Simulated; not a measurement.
Computed with an electronic-structure code, DFT PBE, scalar-relativistic, plane waves, PAW. All cells share a 420 eV cutoff and Γ-centred k meshes spaced at most about 0.3 Å⁻¹ (about 0.25 or finer for metals, 2π included). No spin polarisation in the final relaxations.

Temperature and zero-point effects are left out.

Two forms of TiWN₂ were relaxed alike.

A.

Space group P-6m2 (No. 187). a = 2.869 Å, b = 2.869 Å, c = 5.623 Å, α = 90.00°, β = 90.00°, γ = 120.00°
| atom | site | symmetry | x | y | z |
| --- | --- | --- | --- | --- | --- |
| Ti | 1a | -6m2 | 0.0000 | 0.0000 | 0.0000 |
| W | 1b | -6m2 | 0.0000 | 0.0000 | 0.5000 |
| N | 2i | 3m. | 0.6667 | 0.3333 | 0.7418 |

B.

Space group R-3m:H (No. 166). a = 3.005 Å, b = 3.005 Å, c = 15.176 Å, α = 90.00°, β = 90.00°, γ = 120.00°
```tsv
atom	site	symmetry	x	y	z
Ti	3a	-3m	0.0000	0.0000	0.0000
W	3b	-3m	0.6667	0.3333	0.8333
N	6c	3m	0.0000	0.0000	0.7464
```

**Question.** Which is lower in energy, and by how much?

**Answer.** A is lower, by 196 meV/atom. A has Ti and W ordered on tungsten carbide sites, space group P-6m2 (No. 187), 10.0 Å³/atom and no gap on its mesh; B has Ti and W ordered on rock salt sites, space group R-3m (No. 166), 9.9 Å³/atom and no gap. Counting N atoms around Ti and W (those within 1.25 times the shortest such distance or 1.15 times the sum of covalent radii), A and B both have Ti 6, W 6. Both come from invented guesses.

Spin–orbit coupling, which can matter for W, is left out. Cells relaxed within their symmetry can be saddle points.

Cost: of two of the runs behind this (PBE cell relaxation; inputs of 4 atoms), the shorter needed 53 s of wall time and the longer 1.7 min, on one thread of Intel Xeon 6975P-C (Granite Rapids). Launch command: `dft run input.yaml --threads 1 --pin off --max-ram 2560MiB --backend cpu --events-out ev --progress --plain --runs-dir out`. The hosts were shared with other jobs. The program was a development build.
